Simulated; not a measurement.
## Energy, volume and coordination in MgZn2Te3

The calculation used DFT PBE, scalar-relativistic, plane waves, PAW. All cells share a 420 eV cutoff and Γ-centred k meshes spaced at most about 0.3 Å⁻¹ (about 0.25 or finer for metals, 2π included). No spin polarisation.

These are static total energies at zero pressure. Rows are sorted by volume; energies count from the lowest form computed. Coordination counts Te atoms around Mg and Zn (those within 1.25 times the shortest such distance or 1.15 times the sum of covalent radii, 1.27 where that leaves under three).

```
row    form    source  atoms  coordination  V (Å³/atom)  gap on mesh (eV)  ΔE (meV/atom)
  1   P-3m1  invented      6    Mg 6, Zn 6         25.0                 0            232
  2  I4/mmm  invented      6    Mg 6, Zn 6         25.0                 0              ?
  3   P-3m1  invented     12    Mg 6, Zn 6         25.1                 0            228
  4    P3m1  invented      6    Mg 4, Zn 4         31.1              1.22              0
  5  P6_3mc  invented     12    Mg 4, Zn 4         31.2              1.24              4
```

The cell of row 2:

```
Mg Zn Te
1.0
    -2.05896    2.05896    8.84805
     2.05896   -2.05896    8.84805
     2.05896    2.05896   -8.84805
Mg Zn Te
1 2 3
Direct
  0.50000 0.50000 0.00000
  0.83283 0.83283 0.00000
  0.16717 0.16717 0.00000
  0.00000 0.00000 0.00000
  0.66842 0.66842 0.00000
  0.33158 0.33158 0.00000
```

Task: Estimate the missing energy, and say where the row ranks.

Result: 227 meV/atom, which puts it above row 5 and level, within the accuracy, with row 3. Counting Te atoms around Mg and Zn, row 2 has Mg 6, Zn 6 and the lowest form (row 4) has Mg 4, Zn 4.

An observed structure of this formula, if there is one, may be missing.

For metals, differences of a few meV/atom aren't resolved. These runs have no spin–orbit coupling, which can matter for Te. Kohn–Sham gaps at this level usually fall short of measured ones. The missing spin–orbit coupling can work the other way here. Cells relaxed within their symmetry can be saddle points. Some candidate types were left out of the draw beforehand, so a known form may be missing.
